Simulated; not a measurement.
# A plane-wave run on Sr₂ZnCd₃

The input, for the program (plane waves, PAW):

```yaml
crystal:
  lattice:
    - [-2.515575, 3.924896, 4.177433]
    - [4.972629, -0.004362, -0.030809]
    - [2.508653, 3.918266, -4.175283]
  atoms:
    - { symbol: Sr, position: [0.293173, 0.035685, 0.190851] }
    - { symbol: Sr, position: [0.695637, 0.933565, 0.801164] }
    - { symbol: Cd, position: [0.891171, 0.325172, 0.209211] }
    - { symbol: Cd, position: [0.273428, 0.335211, 0.621856] }
    - { symbol: Cd, position: [0.113148, 0.669847, 0.791905] }
    - { symbol: Zn, position: [0.727344, 0.683206, 0.382716] }
kpoints:
  mp_grid: { grid: [3, 4, 3], shift: [0.0, 0.0, 0.5] }
magnetization:
  spin_polarized: true
scf:
  occupations: { method: fermi_dirac }
  lower_state_search: "off"
  max_iter: 200
hamiltonian:
  pseudopotentials: { kind: paw }
  xc: pbe
basis:
  ecutwfc: 420
  fft_grid_basis: typed
output:
  forces: true
  stress: true
  eigenvalues: true
  populations: true
  elf: true
  write_potential: true
  volumetric_format: npy
  dos:
    e_range: [-12, 8]
    de: 0.05
    projected: { site_lists: { Cd: [Cd], Sr: [Sr], Zn: [Zn] } }
checkpoint:
  read: saved_state
```

The run starts from an earlier solution of this cell. The state carries no moments; the state need not be the lowest.

Parts of the output:

```
Pseudopotentials: kind: paw
Pseudopotential: Sr, paw, valence charge 10, recommended cutoff 420 eV (normal), Sr.paw
Pseudopotential: Cd, paw, valence charge 20, recommended cutoff 420 eV (normal), Cd.paw
Pseudopotential: Zn, paw, valence charge 12, recommended cutoff 420 eV (normal), Zn.paw
Functional definition: PBE
  exchange = pbe_x(kappa = kappa, mu = beta*pi^2/3)
  correlation = pbe_c(beta = beta)
Crystal: 6 atoms, lattice volume = 162.276 Å³
Basis set: ecut = 420 eV, 3191 PW (Γ), exchange–correlation on 90×72×90 points (8 copies of the dense FFT grid, shifted against one another)
Bands: 56, of which v1, the nominal top of the filled ones, is band 46 counted from 1 (45 counted from 0)
Symmetry: 1 space group operations
Space group: P1 (ITA 1), of the structure as read, at distance tolerance 5.5e-5 Å
k-points: 19 of 36 (time reversal used)
Initial density: read from a saved state, or passed on in memory by an earlier SCF of this step, an earlier step, the calling program or the single point that the run made first
Functional: x = pbe(κ = 0.804, μ = 0.2195), c = pbe(β = 0.0667)
Magnetization: 0.0000 μB (46.0000 up, 46.0000 down)
Absolute magnetization: 0.0000 μB (∫|ρ↑−ρ↓|)
Spin contamination: 0.0000 ħ² per cell (⟨S²⟩ above its minimum at these occupations)
Per-site moments (μB) at R_I (Å): [(0.0, 1.3403), (0.0, 1.3702), (0.0, 1.1243), (0.0, 1.1662), (0.0, 1.1423), (0.0, 1.1243)]
Free energy (F): -35172.5150 eV
Harris-Foulkes:  -35172.5150 eV  (|F-HF|=1.03e-8)
Internal energy: -35172.3726 eV  (E = F + TS)
E sigma→0 (E₀):  -35172.4438 eV
Entropy (-TS):   -0.1424 eV (-23.729 meV/atom)
Fermi energy:    10.2311 eV
--- Per-component energies (eV) ---
  E_band       = -1542.2141
  E_kinetic    = 2136.4002
  E_local      = -14463.4937  (includes V_loc(G=0)·N_el)
  E_nonlocal   = 1107.6460
  E_hartree    = 6401.8830
  E_xc         = -1016.5412
  E_vxc        = -1044.2153  (∫ρ·V_xc dr)
  E_paw        = -19456.7173  (= ΣΔE_a)
  E_vpaw       = -2082.3116  (= ΣTr[D̂ρ^β])
  E_aug_tail   = -0.0003  (compensation charges beyond the density's cutoff)
  E_ewald      = -9881.5493
  E_smearing   = -0.1424  (= −TS)
--- Forces (eV/Å), atoms counted from 1 ---
  atom   1  Sr     0.1979     0.4730    -0.2582
  atom   2  Sr     0.1881    -0.0887     0.2049
  atom   3  Cd     0.2458     0.1361    -0.6018
  atom   4  Cd    -0.0961    -0.1266     0.6218
  atom   5  Cd    -0.1874    -0.4006     0.2500
  atom   6  Zn    -0.3482     0.0069    -0.2167
--- Stress (GPa, compression-positive) ---
        2.0821       0.2665       0.2831
        0.2665       2.6704      -0.5736
        0.2831      -0.5736       2.6954
  P = ⅓ Tr σ = 2.4826 GPa (24.826 kbar)
--- Löwdin populations: 6 sites ---
  site symbol       q [e]    m [muB]
     0     Sr      9.1776     0.0000
     1     Sr      9.1770     0.0000
     2     Cd     19.5713     0.0000
     3     Cd     19.5767     0.0000
     4     Cd     19.5630     0.0000
     5     Zn     11.5997     0.0000
  spilling = 0.0362 (of n_electrons = 92.0000)
```

Origin: a cell with a point defect, so it need not be a known compound. Caveats: the input typed no starting moments; the k mesh is coarse if the cell is a metal.

Cost: the run behind this (6 atoms in its input) took 25 s (wall time) on one thread (processor not recorded). The program was a development build.
